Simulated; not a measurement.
# CsGdS2 with kpoints.mp_grid.grid, hamiltonian.hubbard changed

All numbers are calculated (PBEsol+U (Gd 6 eV), collinear spin, no spin-orbit coupling; PAW set soft_2, 420 eV, k-mesh 9×9×9), not measured. These are the settings of the reference run.

Cell:

```
CELL_PARAMETERS angstrom
2.04187 1.17887 7.93689
-2.04187 1.17887 7.93689
0.00000 -2.35775 7.93689
ATOMIC_POSITIONS crystal
Cs 0.50000 0.50000 0.50000
Gd 0.00000 0.00000 0.00000
S 0.27154 0.27154 0.27154
S 0.72846 0.72846 0.72846
```

The reference run of this cell is solved again as a single point with these keys changed:

| key | reference run | changed run |
| --- | --- | --- |
| kpoints.mp_grid.grid | [9, 9, 9] | [7, 7, 7] |
| hamiltonian.hubbard | {sites: [{species: Gd, l: f, u_eff: 6.0}]} | {sites: [{species: Gd, l: f, u_eff: 3.0}], double_counting: fll} |

**Question.** How does the changed run end?

**Answer.** 

```
               quantity  reference run  changed run
         pressure (GPa)            0.0         -0.1
   largest force (eV/Å)           0.00         0.04
   gap on the mesh (eV)           1.77         1.79
moment of the cell (μB)           7.00         7.00
```

The Hamiltonian isn't the same, so energies aren't compared. It took 11 iterations.

Caveats: the reference run: open f or d shells may hold a state above the lowest; a single point, atoms not relaxed again; a change of U can also leave the f or d shell in another state; semilocal functionals make gaps too small and can close them.

Of two timed runs behind this (inputs of 4 atoms), the shorter took 4.7 s of wall time and the longer 26 s, on 8 threads of Arm Neoverse V1. For example: PBEsol+U cell relaxation, 26 s. Launch command: `dft run input.yaml --threads 8 --pin off --max-ram 14336MiB --backend cpu --events-out ev --progress --plain --runs-dir out`. The hosts were shared, and the program was a development build.
